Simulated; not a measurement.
Start of a relaxation of Be3Se2O:

```xyz
12
Lattice="5.2700 -3.0300 0.0000 5.2700 3.0300 0.0000 0.0000 0.0000 5.2300" Properties=species:S:1:pos:R:3 pbc="T T T"
Be    6.7941   -1.1653    4.7671
Be    3.7459   -1.1653    4.7671
Be    5.2700    2.3422    4.4727
Be    6.7941    1.1653    2.1521
Be    3.7459    1.1653    2.1521
Be    5.2700   -2.3422    1.8577
Se    7.1040   -0.9393    2.6150
Se    7.1040    0.9393    0.0000
Se    3.4360    0.9393    0.0000
Se    3.4360   -0.9393    2.6150
O     5.2700   -1.9998    5.1829
O     5.2700    1.9998    2.5679
```

Theory: DFT PBE, scalar-relativistic, plane waves, PAW. Cutoff 420 eV, Gaussian smearing, Γ-centred meshes. Cell and atoms relax first on a coarse mesh, the cell is then made exact in the group found at 0.06 to 0.08 Å, and last on a converged mesh; the steps can't lower the symmetry of their start. No spin polarisation.

A guess keeps its type if space group and coordination stay and the shape of the cell changes little (axis ratios within about 15 %, angles within 6°); the volume may change.

Problem. Does this structure survive the relaxation?

Solution. It keeps its type. The symmetry stays Cmc2_1 (No. 36). The volume per atom shrinks by 5.1 %, from 13.9 to 13.2 Å³. The shortest distance goes from 1.79 Å (Be–O) to 1.67 Å (Be–O). Counting neighbours within 15 % of an atom's shortest distance, the start has Be 1/2, O 4, Se 4 and the end Be 1/2, O 4, Se 4.

Energies over the elements count from the elements' standard structures at the same level (O₂ as a molecule), with no fitted energy shifts.

Problem. At what energy does it end?

Solution. −1.237 eV/atom. It lies below the elements, which doesn't yet make it stable against other compounds or structures.

The last run used a 6×6×4 mesh (in the run's order of axes) for its 12-atom cell and Gaussian smearing of 0.02 eV. The reference form of Se is held partly by dispersion forces, which this level lacks. A later test with randomly moved atoms came back to the same energy, though modes that don't fit the test's cell weren't probed.

In counts of neighbours, a slash parts the counts of unlike sites.

Time and hardware: of two of the runs behind this (PBE cell relaxation; inputs of 12 atoms), the shorter took 33 s of wall time and the longer 3 min, on one thread of Arm Neoverse V2. Launch command: `dft run input.yaml --threads 1 --pin off --max-ram 2560MiB --backend cpu --events-out ev --progress --plain --runs-dir out`. The hosts were shared, so the times are rough. The program was a development build.
